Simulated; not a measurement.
A generator proposed this cell of KSn4O.

```cif
data_structure
_symmetry_space_group_name_H-M 'F-43m'
_symmetry_Int_Tables_number 216
_cell_length_a 8.3590
_cell_length_b 8.3590
_cell_length_c 8.3590
_cell_angle_alpha 90.000
_cell_angle_beta 90.000
_cell_angle_gamma 90.000
_cell_volume 584.06
loop_
_atom_site_label
_atom_site_type_symbol
_atom_site_symmetry_multiplicity
_atom_site_Wyckoff_symbol
_atom_site_fract_x
_atom_site_fract_y
_atom_site_fract_z
_atom_site_occupancy
K1 K 4 a 0.00000 0.00000 0.00000 1
Sn1 Sn 16 e 0.62300 0.12300 0.87700 1
O1 O 4 d 0.25000 0.25000 0.75000 1
```

Theory: DFT PBE, scalar-relativistic, plane waves, PAW. Plane waves to 420 eV, a k mesh through Γ of 4×4×4 on the computed 6-atom cell and Gaussian smearing (0.10 eV); no spin polarisation.

Energies over the elements count from the elements' standard structures at the same level (O₂ as a molecule), with no fitted energy shifts. The references include grey tin.

**Question.** What does a single point on this coarse mesh give?

**Answer.** The pressure is 6.6 GPa (it wants to expand), the largest force is 0.57 eV/Å, and the energy is +0.30 eV/atom against the elements. The shortest distance is 2.91 Å.

**Question.** Is it a good guess?

**Answer.** A fair one: relaxing gains under 0.1 eV/atom (the start's value is from the coarse mesh, so the gain is rough) in 8 ionic steps and ends at +0.26 eV/atom on the finer mesh. The symmetry stays F-43m (No. 216). The volume per atom grows by 14.2 %, from 24.3 to 27.8 Å³. The shortest distance goes from 2.91 Å (Sn–Sn) to 3.07 Å (Sn–Sn). Conventional cell: a = 8.737 Å. K is surrounded by 12 Sn at 3.62 Å and 4 O at 3.78 Å; Sn has 6 Sn at 3.07–3.10 Å, 3 O at 3.62 Å and 3 K at 3.62 Å; around O lie 12 Sn at 3.62 Å and 4 K at 3.78 Å (long contacts).

The last run used an 8×8×8 mesh for its 6-atom cell and Gaussian smearing of 0.10 eV. The cell is a metal run without spin; a magnetic state may lie lower. The relaxation can't lower the symmetry of the start, and the grade says only how near the guess is to its own end. Symmetry constrained the relaxation, so the result can be a saddle point. Another cell of KSn4O relaxed alike, in P4/mmm, lies 0.47 eV/atom lower, so this cell isn't the stable form at this level.

Wall time of the runs with 6 atoms in the input, where recorded: PBE single point, 3.6 s; PBE cell relaxation (3 runs), 22 to 91 s each. They ran on one thread of Arm Neoverse V2. Launch command: `dft run input.yaml --threads 1 --pin off --max-ram 2560MiB --backend cpu --events-out ev --progress --plain --runs-dir out`. The times give a sense of scale, and aren't a controlled comparison. The hosts were shared, and the program was a development build.
